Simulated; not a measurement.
# LaBr3 (BiF3-type structure)

Level of theory: DFT, PBEsol, scalar-relativistic, no spin polarisation; plane waves to 420 eV with PAW datasets, 8×8×8 k-mesh, Gaussian smearing of 0.05 eV; PAW files: the program's generated set soft_2.

```
CELL_PARAMETERS angstrom
0.00000 3.71411 3.71411
3.71411 0.00000 3.71411
3.71411 3.71411 0.00000
ATOMIC_POSITIONS crystal
La 0.00000 0.00000 0.00000
Br 0.50000 0.50000 0.50000
Br 0.25000 0.25000 0.25000
Br 0.75000 0.75000 0.75000
```

This is a trial structure; measured cells of the compound in the Crystallography Open Database are in space group P63/m.

The cell is relaxed to zero pressure at this level.

Elastic constants come from the stress of slightly strained cells with relaxed atoms, in GPa, Voigt order xx, yy, zz, yz, xz, xy in the Cartesian frame of the vectors above.

(1) Give the elastic tensor.

Answer:

(1) 
```
51.8 59.3 59.3  0.0  0.0  0.0
59.3 51.8 59.3  0.0  0.0  0.0
59.3 59.3 51.8  0.0  0.0  0.0
 0.0  0.0  0.0 33.8  0.0  0.0
 0.0  0.0  0.0  0.0 33.8  0.0
 0.0  0.0  0.0  0.0  0.0 33.8
```

Problem. Is the crystal mechanically stable, and what are its polycrystalline moduli?

Solution. Unstable: the tensor has an eigenvalue of -7.5 GPa, so some strain lowers the energy and averaged moduli mean nothing. This holds for the static lattice at 0 K; thermal motion can hold such a phase at higher temperature.

It took about 60 core-seconds on a shared host.

No spin–orbit coupling, a notable omission for heavy elements.
